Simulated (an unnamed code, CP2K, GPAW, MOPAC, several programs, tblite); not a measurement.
What each method gives for Cd₂SO (ordering on wurtzite)

Cd₂SO, ordered on the wurtzite lattice (P3m1) with 4 atoms a cell, relaxed with r2SCAN in the unnamed code, was computed with several methods. It is trigonal, P3m1 (No. 156); a = 3.859 Å, c = 6.353 Å in the conventional setting, 20.49 Å³ an atom. O has 4 Cd at 2.18–2.30 Å; S has 4 Cd at 2.48–2.54 Å; Cd has 1 O at 2.18 Å and 3 S at 2.48 Å; Cd has 3 O at 2.30 Å and 1 S at 2.54 Å. These are computed values for a spin-unpolarised cell that may be hypothetical; none is a measurement.

```yaml
crystal:
  lattice:
    - [3.85929, 0.00000, 0.00000]
    - [-1.92964, 3.34224, 0.00000]
    - [0.00000, 0.00000, 6.35344]
  atoms:
    - { symbol: O, position: [0.66667, 0.33333, 0.00493] }
    - { symbol: S, position: [0.33333, 0.66667, 0.49144] }
    - { symbol: Cd, position: [0.66667, 0.33333, 0.66136] }
    - { symbol: Cd, position: [0.33333, 0.66667, 0.09227] }
```

Gaps and times are for a single point on this cell; volume and bulk modulus come from each method's own relaxation or energy curve at fixed shape, which is too stiff where a cell has free coordinates or axes. Times are rough, from shared hosts (Arm Neoverse V1), and each method has its own mesh and cell size. A double dagger marks a value from a curve with shape and coordinates held. PM6 (MOPAC), PM7 (MOPAC), GFN1-xTB (tblite), GFN2-xTB (tblite) treat a cluster of cells at its zone centre, which samples few k points: where these miss a band edge, the gap comes out too large for that reason alone. Gaps from k meshes are read at a limited set of points (mesh, symmetry points, PBE's band edges), so each method's own least gap may be somewhat smaller. xTB and the PM methods were fitted mostly to molecules, and can miss a solid's gap by electronvolts. Minimal bases can be far off for gaps. d marks a direct gap, i an indirect one (no mark: not told apart), a dash a value that wasn't computed or didn't pass its checks.

| method | kind | gap (eV) | own volume (Å³/atom) | bulk modulus (GPa) | atoms computed | processor time |
| --- | --- | --- | --- | --- | --- | --- |
| light PBE (260 eV and a coarse mesh) | light plane-wave | 0 | – | – | 4 | 3.1 s |
| GFN1-xTB (tblite) | tight binding | 0 | – | – | 72 | – |
| PM7 (MOPAC) | semi-empirical | 6.04 | 21.36‡ | 146‡ | 72 | – |
| GFN2-xTB (tblite) | tight binding | 0 | 21.83‡ | 32‡ | 72 | – |
| PM6 (MOPAC) | semi-empirical | 1.90 | – | – | 72 | – |
| PBE/SZV (CP2K) | small basis | overlap 0.01 | 21.46‡ | 79‡ | 4 | – |
| PBE | semilocal | overlap 0.01 | 21.17 | 68‡ | 4 | 19 s |
| PBE/DZVP (CP2K) | small basis | overlap 0.01 | 21.54‡ | 66‡ | 4 | – |
| r2SCAN | semilocal | 0 | 20.49 | 79‡ | 4 | 46 s |
| PBE/single zeta (GPAW) | small basis | 0 | – | – | 4 | – |

Volumes against r2SCAN's: PBE +3.3 %.

With PBE and r2SCAN the bands overlap or touch, or nearly. Semilocal functionals can close a real gap, so this doesn't show a metal; small gaps of other methods may in turn close between the points read or with spin-orbit coupling, and the solid may be a semimetal.

Spin-orbit coupling is left out.
